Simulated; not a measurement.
A relaxation computed with an electronic-structure code, from input to last step.

```yaml
crystal:
  lattice:
    - [-3.2438485776, 3.2438485776, 3.2438485776]
    - [3.2438485776, -3.2438485776, 3.2438485776]
    - [3.2438485776, 3.2438485776, -3.2438485776]
  atoms:
    - { symbol: Os, position: [0.0, 0.0, 0.0] }
    - { symbol: Cl, position: [0.344, 0.344, 0.344] }
    - { symbol: Cl, position: [0.656, 0.0, 0.0] }
    - { symbol: Cl, position: [0.0, 0.0, 0.656] }
    - { symbol: Cl, position: [0.0, 0.656, 0.0] }
basis:
  ecutwfc: 420
kpoints:
  mp_grid: { grid: [4, 4, 4] }
hamiltonian:
  xc: pbe
scf:
  occupations: { method: gaussian, width: 0.1 }
  lower_state_search: "off"
output:
  forces: true
  stress: true
  eigenvalues: true
relax:
  adjacent_minimum: "off"
  f_tol: 0.04
  max_steps: 70
  cell: { stress_tol: 0.4 }
```

```bash
dft run input.yaml --threads 1 --pin off --max-ram 2560MiB --backend cpu --events-out ev --progress --plain --runs-dir out
```

All numbers below come from DFT PBE, scalar-relativistic, plane waves, PAW.

Of 10 frames 10 are shown, positions in Å and forces in eV/Å; the SCF threshold varies from step to step. Steps run on the plane waves of an earlier cell, with a Pulay correction in the pressure. The basis is chosen afresh for the last frame, the zero of the energies, and at times for earlier ones too; energy and pressure step there, also at an unchanged geometry. Here that happened at step 6 (-7 meV/atom, 0.4 GPa); the frames before carry an error of that size.

```xyz
5
Lattice="-3.2438 3.2438 3.2438 3.2438 -3.2438 3.2438 3.2438 3.2438 -3.2438" Properties=species:S:1:pos:R:3:forces:R:3 pbc="T T T" step=1 free_energy_over_end_meV_per_atom=1005.85 pressure_GPa=34.13
Os    0.0000    0.0000    0.0000    0.0000    0.0000    0.0000
Cl    1.1159    1.1159    1.1159    6.0725    6.0725    6.0725
Cl   -2.1280    2.1280    2.1280    6.0725   -6.0725   -6.0725
Cl    2.1280    2.1280   -2.1280   -6.0725   -6.0725    6.0725
Cl    2.1280   -2.1280    2.1280   -6.0725    6.0725   -6.0725
5
Lattice="-3.3140 3.3140 3.3140 3.3140 -3.3140 3.3140 3.3140 3.3140 -3.3140" Properties=species:S:1:pos:R:3:forces:R:3 pbc="T T T" step=2 free_energy_over_end_meV_per_atom=84.37 pressure_GPa=4.07
Os    0.0000    0.0000    0.0000    0.0000    0.0000    0.0000
Cl    1.2553    1.2553    1.2553    0.2524    0.2524    0.2524
Cl   -2.0587    2.0587    2.0587    0.2524   -0.2524   -0.2524
Cl    2.0587    2.0587   -2.0587   -0.2524   -0.2524    0.2524
Cl    2.0587   -2.0587    2.0587   -0.2524    0.2524   -0.2524
5
Lattice="-3.4720 3.4720 3.4720 3.4720 -3.4720 3.4720 3.4720 3.4720 -3.4720" Properties=species:S:1:pos:R:3:forces:R:3 pbc="T T T" step=3 free_energy_over_end_meV_per_atom=31.97 pressure_GPa=1.34
Os    0.0000    0.0000    0.0000    0.0000    0.0000    0.0000
Cl    1.2668    1.2668    1.2668    0.0536    0.0536    0.0536
Cl   -2.2052    2.2052    2.2052    0.0536   -0.0536   -0.0536
Cl    2.2052    2.2052   -2.2052   -0.0536   -0.0536    0.0536
Cl    2.2052   -2.2052    2.2052   -0.0536    0.0536   -0.0536
5
Lattice="-3.5848 3.5848 3.5848 3.5848 -3.5848 3.5848 3.5848 3.5848 -3.5848" Properties=species:S:1:pos:R:3:forces:R:3 pbc="T T T" step=4 free_energy_over_end_meV_per_atom=17.39 pressure_GPa=0.41
Os    0.0000    0.0000    0.0000    0.0000    0.0000    0.0000
Cl    1.2700    1.2700    1.2700    0.0143    0.0143    0.0143
Cl   -2.3149    2.3149    2.3149    0.0143   -0.0143   -0.0143
Cl    2.3149    2.3149   -2.3149   -0.0143   -0.0143    0.0143
Cl    2.3149   -2.3149    2.3149   -0.0143    0.0143   -0.0143
5
Lattice="-3.6437 3.6437 3.6437 3.6437 -3.6437 3.6437 3.6437 3.6437 -3.6437" Properties=species:S:1:pos:R:3:forces:R:3 pbc="T T T" step=5 free_energy_over_end_meV_per_atom=15.37 pressure_GPa=0.08
Os    0.0000    0.0000    0.0000    0.0000    0.0000    0.0000
Cl    1.2705    1.2705    1.2705    0.0138    0.0138    0.0138
Cl   -2.3733    2.3733    2.3733    0.0138   -0.0138   -0.0138
Cl    2.3733    2.3733   -2.3733   -0.0138   -0.0138    0.0138
Cl    2.3733   -2.3733    2.3733   -0.0138    0.0138   -0.0138
5
Lattice="-3.6437 3.6437 3.6437 3.6437 -3.6437 3.6437 3.6437 3.6437 -3.6437" Properties=species:S:1:pos:R:3:forces:R:3 pbc="T T T" step=6 free_energy_over_end_meV_per_atom=8.15 pressure_GPa=0.43
Os    0.0000    0.0000    0.0000    0.0000    0.0000    0.0000
Cl    1.2705    1.2705    1.2705    0.0133    0.0133    0.0133
Cl   -2.3733    2.3733    2.3733    0.0133   -0.0133   -0.0133
Cl    2.3733    2.3733   -2.3733   -0.0133   -0.0133    0.0133
Cl    2.3733   -2.3733    2.3733   -0.0133    0.0133   -0.0133
5
Lattice="-3.7148 3.7148 3.7148 3.7148 -3.7148 3.7148 3.7148 3.7148 -3.7148" Properties=species:S:1:pos:R:3:forces:R:3 pbc="T T T" step=7 free_energy_over_end_meV_per_atom=4.09 pressure_GPa=0.09
Os    0.0000    0.0000    0.0000    0.0000    0.0000    0.0000
Cl    1.2732    1.2732    1.2732   -0.0345   -0.0345   -0.0345
Cl   -2.4416    2.4416    2.4416   -0.0345    0.0345    0.0345
Cl    2.4416    2.4416   -2.4416    0.0345    0.0345   -0.0345
Cl    2.4416   -2.4416    2.4416    0.0345   -0.0345    0.0345
5
Lattice="-3.8275 3.8275 3.8275 3.8275 -3.8275 3.8275 3.8275 3.8275 -3.8275" Properties=species:S:1:pos:R:3:forces:R:3 pbc="T T T" step=8 free_energy_over_end_meV_per_atom=1.05 pressure_GPa=0.07
Os    0.0000    0.0000    0.0000    0.0000    0.0000    0.0000
Cl    1.2721    1.2721    1.2721   -0.0004   -0.0004   -0.0004
Cl   -2.5554    2.5554    2.5554   -0.0004    0.0004    0.0004
Cl    2.5554    2.5554   -2.5554    0.0004    0.0004   -0.0004
Cl    2.5554   -2.5554    2.5554    0.0004   -0.0004    0.0004
5
Lattice="-3.8818 3.8818 3.8818 3.8818 -3.8818 3.8818 3.8818 3.8818 -3.8818" Properties=species:S:1:pos:R:3:forces:R:3 pbc="T T T" step=9 free_energy_over_end_meV_per_atom=0.81 pressure_GPa=0.01
Os    0.0000    0.0000    0.0000    0.0000    0.0000    0.0000
Cl    1.2723    1.2723    1.2723    0.0000    0.0000    0.0000
Cl   -2.6095    2.6095    2.6095    0.0000    0.0000    0.0000
Cl    2.6095    2.6095   -2.6095    0.0000    0.0000    0.0000
Cl    2.6095   -2.6095    2.6095    0.0000    0.0000    0.0000
5
Lattice="-3.8818 3.8818 3.8818 3.8818 -3.8818 3.8818 3.8818 3.8818 -3.8818" Properties=species:S:1:pos:R:3:forces:R:3 pbc="T T T" step=10 free_energy_over_end_meV_per_atom=0.00 pressure_GPa=0.03
Os    0.0000    0.0000    0.0000    0.0000    0.0000    0.0000
Cl    1.2723    1.2723    1.2723   -0.0002   -0.0002   -0.0002
Cl   -2.6095    2.6095    2.6095   -0.0002    0.0002    0.0002
Cl    2.6095    2.6095   -2.6095    0.0002    0.0002   -0.0002
Cl    2.6095   -2.6095    2.6095    0.0002   -0.0002    0.0002
```

The start puts this composition into another compound's structure type, which needn't suit it. The cell swells from 27.3 to 46.8 Å³ an atom, so the end can be far from any stable crystal. At the end the space group is I-43m (tolerance 0.05 Å).

Time: 29 s on 1 thread of Arm Neoverse V2, on a shared host, peak memory 0.39 GiB.

The k mesh is coarse. Spin–orbit coupling is left out, which can shift energies with elements as heavy as these. The cell holds molecules, and where no dispersion correction was added their binding is poorly described.